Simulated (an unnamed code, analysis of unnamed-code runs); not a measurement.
# A hop of O in SnO2 (P4_2/mnm), charge +2

Aim: the barrier of one jump in SnO2 (P4_2/mnm) at charge +2: V_O hop (2.6 Å). The model is a cell of 96 host atoms with 1 O taken out; O is the atom that moves.

Program: the unnamed code. Level of theory: plane-wave PAW DFT, PBEsol; nudged elastic band between two relaxed defect structures at fixed charge in a uniform background. Results are calculated unless marked as measured.

**1. Starting point**

The cell holds 95 atoms: 32 Sn and 63 O. Cell: a = 11.499 Å, b = 11.499 Å, c = 13.487 Å, α = 54.1°, β = 54.1°, γ = 71.8°. It derives from SnO2 (space group P4_2/mnm). Nearest the centre at fractional (0.500, 0.500, 0.250): O81 at 1.31 Å, Sn2 at 1.61 Å, Sn73 at 1.61 Å, O54 at 2.62 Å, O32 at 2.62 Å, O31 at 2.62 Å, O53 at 2.62 Å, Sn86 at 3.37 Å. The cell carries charge +2.

The cell's shortest repeat is 11.5 Å.

**2. Relaxation of the start point, charge +2**

The ends come first: from an unrelaxed start the top is counted from too high an energy, and the barrier comes out too low. Small random displacements break the symmetry of the ideal sites, so that the defect can distort if it gains by it. The charge of +2 is set by the electron count, and a uniform background keeps the cell neutral.

File qp2_c96k1s.start/input.yaml:

```yaml
crystal:
  lattice:
    - [0.0, 9.53680102, 6.42485701]
    - [9.53680102, 0.0, 6.42485701]
    - [9.53680102, 9.53680102, 0.0]
  atoms:
    - { symbol: Sn, position: [0.125, 0.125, 0.125] }
    - { symbol: Sn, position: [0.375, 0.375, 0.375] }
[... 1 atom line left out ...]
    - { symbol: Sn, position: [0.25, 0.25, 0.25] }
[... 1 atom line left out ...]
    - { symbol: O, position: [0.27812708, 0.47187292, 0.125] }
[... 1 atom line left out ...]
    - { symbol: O, position: [0.47187292, 0.27812708, 0.125] }
[... 1 atom line left out ...]
    - { symbol: O, position: [0.25, 0.25, 0.40312708] }
[... 2 atom lines left out ...]
    - { symbol: Sn, position: [0.125, 0.125, 0.625] }
[... 2 atom lines left out ...]
    - { symbol: Sn, position: [0.25, 0.25, 0.75] }
[... 1 atom line left out ...]
    - { symbol: O, position: [0.27812708, 0.47187292, 0.625] }
[... 1 atom line left out ...]
    - { symbol: O, position: [0.47187292, 0.27812708, 0.625] }
[... 3 atom lines left out ...]
    - { symbol: O, position: [0.25, 0.25, 0.59687292] }
[... 1 atom line left out ...]
    - { symbol: Sn, position: [0.375, 0.875, 0.375] }
    - { symbol: Sn, position: [0.0, 0.5, 0.0] }
    - { symbol: Sn, position: [0.25, 0.75, 0.25] }
    - { symbol: O, position: [0.02812708, 0.72187292, 0.375] }
    - { symbol: O, position: [0.27812708, 0.97187292, 0.125] }
    - { symbol: O, position: [0.22187292, 0.52812708, 0.375] }
    - { symbol: O, position: [0.47187292, 0.77812708, 0.125] }
[... 1 atom line left out ...]
    - { symbol: O, position: [0.25, 0.75, 0.40312708] }
[... 1 atom line left out ...]
    - { symbol: O, position: [0.25, 0.75, 0.09687292] }
    - { symbol: Sn, position: [0.125, 0.625, 0.625] }
[... 1 atom line left out ...]
    - { symbol: Sn, position: [0.0, 0.5, 0.5] }
[... 10 atom lines left out ...]
    - { symbol: Sn, position: [0.875, 0.375, 0.375] }
    - { symbol: Sn, position: [0.5, 0.0, 0.0] }
    - { symbol: Sn, position: [0.75, 0.25, 0.25] }
    - { symbol: O, position: [0.52812708, 0.22187292, 0.375] }
    - { symbol: O, position: [0.77812708, 0.47187292, 0.125] }
    - { symbol: O, position: [0.72187292, 0.02812708, 0.375] }
    - { symbol: O, position: [0.97187292, 0.27812708, 0.125] }
[... 1 atom line left out ...]
    - { symbol: O, position: [0.75, 0.25, 0.40312708] }
[... 1 atom line left out ...]
    - { symbol: O, position: [0.75, 0.25, 0.09687292] }
    - { symbol: Sn, position: [0.625, 0.125, 0.625] }
[... 1 atom line left out ...]
    - { symbol: Sn, position: [0.5, 0.0, 0.5] }
[... 9 atom lines left out ...]
    - { symbol: Sn, position: [0.625, 0.625, 0.125] }
[... 1 atom line left out ...]
    - { symbol: Sn, position: [0.5, 0.5, 0.0] }
    - { symbol: Sn, position: [0.75, 0.75, 0.25] }
    - { symbol: O, position: [0.52812708, 0.72187292, 0.375] }
[... 1 atom line left out ...]
    - { symbol: O, position: [0.72187292, 0.52812708, 0.375] }
[... 1 atom line left out ...]
    - { symbol: O, position: [0.5, 0.5, 0.15312708] }
[... 1 atom line left out ...]
    - { symbol: O, position: [0.75, 0.75, 0.09687292] }
[... 1 atom line left out ...]
    - { symbol: Sn, position: [0.875, 0.875, 0.875] }
    - { symbol: Sn, position: [0.5, 0.5, 0.5] }
    - { symbol: Sn, position: [0.75, 0.75, 0.75] }
    - { symbol: O, position: [0.52812708, 0.72187292, 0.875] }
[... 1 atom line left out ...]
    - { symbol: O, position: [0.72187292, 0.52812708, 0.875] }
[... 2 atom lines left out ...]
    - { symbol: O, position: [0.75, 0.75, 0.90312708] }
[... 1 atom line left out ...]
    - { symbol: O, position: [0.75, 0.75, 0.59687292] }
total_charge: 2
basis:
  ecutwfc: 420
  xc_grid: 2
hamiltonian:
  xc: pbesol
kpoints:
  mp_grid: { grid: [1, 1, 1], shift: [0.25, 0.25, 0.25] }
scf:
  occupations: { method: fixed }
  max_iter: 150
output:
  forces: true
relax:
  f_tol: 0.02
  max_steps: 70
  random_displacement: { amplitude: 0.03, seed: 1949 }
```

Command:

```
> dft run input.yaml --threads 32 --pin off --max-ram 84787MiB --backend cuda --events-out ev --progress --plain --runs-dir out --max-vram 78GiB
```

Numbers of over 12 decimals in the logs are rounded to 6 here.

The program printed:

```text
[...]
Engine: dft, aarch64-unknown-linux-gnu
[...]
Pseudopotential: Sn, paw, valence charge 14, recommended cutoff 420 eV (normal), Sn.paw
Pseudopotential: O, paw, valence charge 6, recommended cutoff 420 eV (normal), O.paw
Functional definition: PBEsol
[...]
Crystal: 95 atoms, lattice volume = 1168.689 Å³
Basis set: ecut = 420 eV, 22837 PW (Γ), exchange–correlation on 160×160×192 points (8 copies of the dense FFT grid, shifted against one another)
Bands: 507, of which v1, the nominal top of the filled ones, is band 412 counted from 1 (411 counted from 0)
[...]
k-points: 1
[...]
Functional: x = pbesol(κ = 0.804, μ = 0.123457), c = pbesol(β = 0.046)
[...]
SCF 1 converged in 17 iterations: F = -225744.742263 eV  dr2 = 8.53e-7
[...]
relax step   1: F+E_penalty+E_count = -225744.74226287 eV  Δ(F+E_penalty+E_count) = +0.000e0 eV  max|allowed force component| = 3.675e0 eV/Å  Δτ_max = 0.0000 Å  (17 SCF iters, dr2 threshold 1.00e-5 eV [...]
[...]
SCF iter   2: F=—  HF=-225746.929741 eV  |F-HF|=—  |Δ(HF+E_count)|=   4.18e-1  Δρ=5.40e-3  dr2=1.82e-1  ethr=1.49e-4  ⟨swp⟩=3.0  Hψ=832  notcnv=0  defer=93
[...]
SCF iter   7: F=-225746.868230 eV  HF=-225746.868226 eV  |F-HF|=3.98e-6  |Δ(HF+E_count)|=   1.42e-6  Δρ=3.67e-5  dr2=1.78e-5  ethr=1.21e-8  ⟨swp⟩=2.0  Hψ=1493  notcnv=0
SCF 2 converged in 7 iterations: F = -225746.868230 eV  dr2 = 1.78e-5
[...]
SCF 5 converged in 6 iterations: F = -225747.189914 eV  dr2 = 6.87e-8
relax step   5: F+E_penalty+E_count = -225747.18991406 eV  Δ(F+E_penalty+E_count) = -3.513e-4 eV  max|allowed force component| = 2.839e-3 eV/Å  Δτ_max = 0.0042 Å  (6 SCF iters, accepted)
SCF converged after 6 iterations
[...]
```

Elapsed: 4.5 s, on 1 × NVIDIA GB200 with 32 threads of Arm Neoverse V2, shared host; peak memory 1.4 GiB.

Relaxation path:

| step | energy less that of the first step (eV) | largest force component (eV/Å) |
| --- | --- | --- |
| 1 | 0.0000 | 3.6755 |
| 2 | -2.1260 | 0.7280 |
| 3 | -2.4327 | 0.1645 |
| 4 | -2.4473 | 0.0260 |
| 5 | -2.4477 | 0.0028 |

The atoms that moved most (Å, from the sites as typed, ahead of the random displacement, the mean shift of all atoms taken out):

```csv
atom,dx,dy,dz,length
Sn86,0.164,0.164,0.000,0.232
Sn2,-0.116,-0.116,-0.157,0.227
Sn73,-0.113,-0.113,0.157,0.224
O81,0.109,0.109,0.000,0.154
O10,-0.044,-0.043,-0.111,0.127
O93,-0.042,-0.042,0.109,0.124
O20,-0.059,-0.094,0.053,0.123
O18,-0.094,-0.059,0.053,0.123
```

Neighbours of O81 at the end:

| atom | distance (Å) |
| --- | --- |
| Sn2 | 2.022 |
| Sn73 | 2.022 |
| Sn75 | 2.200 |
| O32 | 2.837 |
| O54 | 2.837 |
| O31 | 2.837 |
| O53 | 2.837 |
| O6 | 2.974 |
| O90 | 2.974 |
| O88 | 2.974 |
| O8 | 2.974 |

Numbers from this step:

```
free energy                                                                                       : -225747.1899 eV
r.m.s. move of the farther half of the atoms                                                      : 0.03401 Å
largest move from the ideal geometry of this structure, a common shift of the far atoms taken out : 0.2321 Å
```

The relaxation gained 2.448 eV and ended with a largest force component of 0.0028 eV/Å.

**3. Relaxation of the end point, charge +2**

The end point is relaxed in the same cell and settings, so that the two energies compare. Atoms more than 3.2 Å from the middle of the hop start where the first relaxation left them, the nearer ones on or close to their ideal places, with small random displacements.

File qp2_c96k1s.end/input.yaml:

```yaml
crystal:
  lattice:
    - [0.0, 9.53680102, 6.42485701]
    - [9.53680102, 0.0, 6.42485701]
    - [9.53680102, 9.53680102, 0.0]
  atoms:
    - { symbol: Sn, position: [0.1248471, 0.12485626, 0.12192905] }
    - { symbol: Sn, position: [0.375, 0.375, 0.375] }
[... 21 atom lines left out ...]
    - { symbol: O, position: [0.2494009, 0.24945537, 0.59431472] }
[... 3 atom lines left out ...]
    - { symbol: Sn, position: [0.24920893, 0.75079062, 0.24969403] }
[... 2 atom lines left out ...]
    - { symbol: O, position: [0.22187292, 0.52812708, 0.375] }
    - { symbol: O, position: [0.47187292, 0.77812708, 0.125] }
[... 19 atom lines left out ...]
    - { symbol: Sn, position: [0.7507867, 0.24920363, 0.24968909] }
    - { symbol: O, position: [0.52812708, 0.22187292, 0.375] }
    - { symbol: O, position: [0.77812708, 0.47187292, 0.125] }
[... 18 atom lines left out ...]
    - { symbol: Sn, position: [0.625, 0.625, 0.125] }
[... 1 atom line left out ...]
    - { symbol: Sn, position: [0.49998247, 0.50000393, 0.00120729] }
[... 5 atom lines left out ...]
    - { symbol: O, position: [0.5, 0.5, 0.347014] }
[... 1 atom line left out ...]
    - { symbol: O, position: [0.75055681, 0.75060943, 0.09333557] }
[... 11 atom lines left out ...]
    - { symbol: O, position: [0.75220702, 0.75227409, 0.59374558] }
total_charge: 2
basis:
  ecutwfc: 420
  xc_grid: 2
hamiltonian:
  xc: pbesol
kpoints:
  mp_grid: { grid: [1, 1, 1], shift: [0.25, 0.25, 0.25] }
scf:
  occupations: { method: fixed }
  max_iter: 150
output:
  forces: true
relax:
  f_tol: 0.02
  max_steps: 70
  random_displacement: { amplitude: 0.01, seed: 1949 }
```

The program printed:

```text
[...]
Crystal: 95 atoms, lattice volume = 1168.689 Å³
Basis set: ecut = 420 eV, 22837 PW (Γ), exchange–correlation on 160×160×192 points (8 copies of the dense FFT grid, shifted against one another)
Bands: 507, of which v1, the nominal top of the filled ones, is band 412 counted from 1 (411 counted from 0)
[...]
k-points: 1
[...]
SCF iter   2: F=—  HF=-225745.115083 eV  |F-HF|=—  |Δ(HF+E_count)|=   8.84e-1  Δρ=4.56e-3  dr2=4.72e-1  ethr=4.37e-4  ⟨swp⟩=2.0  Hψ=704  notcnv=0  defer=93
[...]
SCF 1 converged in 9 iterations: F = -225744.987672 eV  dr2 = 3.63e-6
[...]
relax step   1: F+E_penalty+E_count = -225744.98767243 eV  Δ(F+E_penalty+E_count) = +0.000e0 eV  max|allowed force component| = 2.939e0 eV/Å  Δτ_max = 0.0000 Å  (9 SCF iters, dr2 threshold 1.00e-5 eV, [...]
[...]
SCF 5 converged in 7 iterations: F = -225747.189846 eV  dr2 = 1.28e-8
relax step   5: F+E_penalty+E_count = -225747.18984558 eV  Δ(F+E_penalty+E_count) = -7.405e-4 eV  max|allowed force component| = 1.337e-2 eV/Å  Δτ_max = 0.0059 Å  (7 SCF iters, accepted)
SCF converged after 7 iterations
[...]
```

Run time: 5.7 s. Hardware: 1 × NVIDIA GB200 with 32 threads; peak memory 1.4 GiB; 16 s of CPU time.

The steps of the relaxation:

```csv
step,energy less that of the first step (eV),largest force component (eV/Å)
1,0.0000,2.9390
2,-1.8866,0.8683
3,-2.1306,0.4813
4,-2.2014,0.0435
5,-2.2022,0.0134
```

The atoms that moved most (Å, from the sites as typed, ahead of the random displacement):

| atom | dx | dy | dz | length |
| --- | --- | --- | --- | --- |
| Sn75 | -0.179 | -0.179 | 0.000 | 0.253 |
| Sn86 | -0.178 | -0.178 | 0.000 | 0.252 |
| Sn73 | 0.113 | 0.113 | 0.157 | 0.224 |
| Sn2 | 0.110 | 0.110 | -0.156 | 0.220 |
| O94 | -0.119 | -0.118 | 0.000 | 0.168 |
| O92 | -0.118 | -0.118 | 0.000 | 0.167 |
| O81 | -0.112 | -0.112 | -0.001 | 0.158 |
| O83 | 0.069 | 0.070 | 0.103 | 0.142 |

Neighbours of O81 at the end:

```csv
atom,distance (Å)
Sn73,2.023
Sn2,2.023
Sn86,2.198
O31,2.837
O53,2.837
O54,2.838
O32,2.838
O77,2.973
O18,2.973
O20,2.973
O79,2.973
```

This step gave:

- free energy: -225747.1898 eV
- r.m.s. move of the farther half of the atoms: 0.03420 Å
- largest move from the ideal geometry of this structure, a common shift of the far atoms taken out: 0.2379 Å

The relaxation gained 2.202 eV and ended with a largest force component of 0.013 eV/Å. The end lies within 1 meV of the start.

(Part 1 of 2 ends here.)

[Logs are printed without paths, hosts, clocks, repeated set-up lines and the standing remarks that a program may print on its own settings, such as how far it seeks lower states.]

[Hosts, paths, dates, database ids (printed as entryN), source tags and the programs' standing remarks are cut or masked in the printed files.]
